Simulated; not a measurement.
## An added O started as a split pair with a N atom in wurtzite GaN, 97 atoms, charge 0

All numbers come from an electronic-structure code (PAW, plane waves, no spin–orbit coupling) at the single k point (¼, ¼, ¼) without its symmetry partners. The atoms were relaxed with PBEsol in a fixed cell; other functionals are single points on those atoms unless said otherwise. The valence top and gap of the host come from its small cell on a dense mesh, with the band extrema sought between the mesh points, lined up by the mean potential, PBEsol gap 1.87 eV, r²SCAN gap 2.35 eV.

Relaxed structure:

```
Ga N O
1.0
     9.54824    0.00000    0.00000
     0.00000   11.02535    0.00000
     0.00000    0.00000   10.37124
Ga N O
48 48 1
Direct
  0.16568 0.08189 0.24958
  0.16695 0.08295 0.75033
  0.99945 0.33276 0.25003
  0.00099 0.33335 0.75008
  0.49952 0.08149 0.25031
  0.50035 0.08236 0.74968
  0.33226 0.33021 0.24855
  0.33285 0.33219 0.74856
  0.16403 0.58266 0.24899
  0.16705 0.58239 0.74961
  0.99912 0.83266 0.25059
  0.00097 0.83332 0.75139
  0.83347 0.08252 0.24974
  0.83456 0.08435 0.75148
  0.66546 0.33131 0.24902
  0.66834 0.33201 0.74956
  0.49139 0.57549 0.23635
  0.50180 0.58386 0.74646
  0.33220 0.83201 0.25021
  0.33400 0.83326 0.74884
  0.82988 0.58246 0.24985
  0.83664 0.58176 0.75467
  0.66601 0.83116 0.25322
  0.66823 0.83614 0.75381
  0.00163 0.17025 0.50019
  0.00039 0.16624 0.00017
  0.33209 0.16303 0.49936
  0.33323 0.16516 0.99945
  0.16686 0.41696 0.49832
  0.16681 0.41580 0.99958
  0.99922 0.66741 0.50074
  0.99983 0.66611 0.00122
  0.66696 0.16485 0.49961
  0.66657 0.16532 0.00029
  0.49808 0.40553 0.50170
  0.49980 0.41352 0.99427
  0.31973 0.66885 0.49968
  0.33184 0.66658 0.99646
  0.16504 0.91834 0.50020
  0.16663 0.91581 0.00004
  0.83246 0.41645 0.50054
  0.83330 0.41515 0.00111
  0.69893 0.68654 0.51340
  0.66574 0.66574 0.00055
  0.50055 0.91403 0.49939
  0.49972 0.91573 0.00152
  0.84074 0.92599 0.50218
  0.83396 0.91623 0.00166
  0.99983 0.16624 0.18798
  0.00100 0.16716 0.68852
  0.33260 0.16380 0.18737
  0.33382 0.16544 0.68769
  0.16635 0.41565 0.18776
  0.16733 0.41641 0.68684
  0.99690 0.66597 0.18875
  0.00049 0.66672 0.68909
  0.66637 0.16458 0.18832
  0.66729 0.16562 0.68796
  0.49885 0.40885 0.18039
  0.50142 0.41565 0.68832
  0.32847 0.66690 0.18354
  0.33347 0.66583 0.68642
  0.16558 0.91553 0.18785
  0.16689 0.91656 0.68854
  0.83220 0.41547 0.18916
  0.83416 0.41668 0.68860
  0.66160 0.66373 0.18978
  0.67287 0.66844 0.69518
  0.49969 0.91458 0.18977
  0.50116 0.91556 0.68815
  0.83261 0.91545 0.18907
  0.83558 0.91811 0.69034
  0.16438 0.08340 0.43775
  0.16626 0.08236 0.93817
  0.99940 0.33528 0.43791
  0.99992 0.33283 0.93825
  0.49976 0.08194 0.43844
  0.50007 0.08204 0.93813
  0.32976 0.32777 0.43688
  0.33179 0.33138 0.93595
  0.15716 0.58282 0.43652
  0.16536 0.58223 0.93720
  0.99978 0.83390 0.43913
  0.99987 0.83234 0.93906
  0.83660 0.08883 0.43759
  0.83365 0.08275 0.93920
  0.66728 0.33129 0.43773
  0.66806 0.33142 0.93682
  0.45466 0.55308 0.41753
  0.49951 0.58228 0.93583
  0.32831 0.83598 0.43799
  0.33338 0.83330 0.93683
  0.83382 0.58260 0.43836
  0.83330 0.58198 0.94135
  0.67782 0.84699 0.44040
  0.66687 0.83313 0.94089
  0.52637 0.66870 0.44458
```

Chemical potentials μ are those of reference phases of the elements at zero temperature by the same functional (the usual solids, diamond for C, grey Sn, and the molecules H2, N2, O2, F2, Cl2, Br2 and S8).

```
functional  E(defect) − E(host) − Σ nμ + q·E_VBM (eV)  monopole (eV)  alignment (eV)  formation energy at E_F = VBM (eV)  moment (μB)            wall time, shared host
    PBEsol                                       1.77           0.00            0.00                                1.77  0 (no spin)  19 s on NVIDIA H100 (relaxation)
    r²SCAN                                       1.95           0.00            0.00                                1.95  0 (no spin)                9 s on NVIDIA H100
```

r²SCAN one-electron levels near the gap (the ten most localised at most), from the host's valence top:

```tsv
level (eV)	spin	filling	atoms sharing it	element of the atom with most weight
-0.27	both	2.00	46.1	spread
-0.15	both	2.00	55.7	spread
-0.04	both	2.00	18.6	N
0.23	both	2.00	5.7	N
```

All elements are taken at their own reference at once; growth conditions shift these energies, within the limits that competing phases set.

One k point and a cell of this size can leave errors of several tenths of an eV in such numbers.
